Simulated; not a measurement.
## What DFT gives for NaTl

```xyz
4
Lattice="0.0435 3.6655 3.7332 3.6774 0.0105 3.7661 3.6398 3.6609 0.0480" Properties=species:S:1:pos:R:3 pbc="T T T"
Tl    0.8192    0.9788    0.9535
Na    6.3898    6.3134    6.5947
Tl    2.9430    2.8736    2.6703
Na    4.6911    4.4664    4.6882
```

Level: PBE, no spin polarisation; 420 eV; 4×4×4 (shifted by 0, 0.5, 0.5 steps) mesh; fermi-dirac occupations (width 0.1 eV); the program, fixed geometry.

(1) Describe some of the short contacts.

(2) Which atom feels the largest force, and which way?

(3) What happens at the Fermi level?

(4) Is the cell too large or too small?

Origin: a cell with a point defect, so it need not be a known compound. Caveats: the k mesh is coarse if the cell is a metal.

Answers

(1) Tl–Tl at 2.86 Å: least valence density 0.30 e/Å³ and ELF 0.28 there. Tl–Na at 3.03 Å: least valence density 0.09 e/Å³ and ELF 0.03 there. Na–Na at 3.06 Å: least valence density 0.04 e/Å³ and ELF 0.06 there, so no covalent bond. These are pseudo-fields; inside the PAW spheres they differ from the all-electron ones.

(2) The largest is on Tl3: 1.12 eV/Å, components (-0.63, -0.64, 0.66). It makes 177° with the line to a nearest neighbour, Tl1 at 2.86 Å, pointing away from it.

(3) It is a metal, with about 0.56 states/eV a cell as the mean within 0.25 eV of the Fermi level, mostly Tl p (74 %) and Tl s (13 %).

(4) The pressure is 4.4 GPa (compression positive), so with the atoms held at these fractions the cell would first expand; the forces are large, so a full relaxation may end otherwise. The principal stresses 2.2, 3.9, 7.1 GPa differ, so its shape would change too.

The run behind this (4 atoms in its input) took 17 s (wall time) on 2 threads (processor not recorded). The program was a development build.
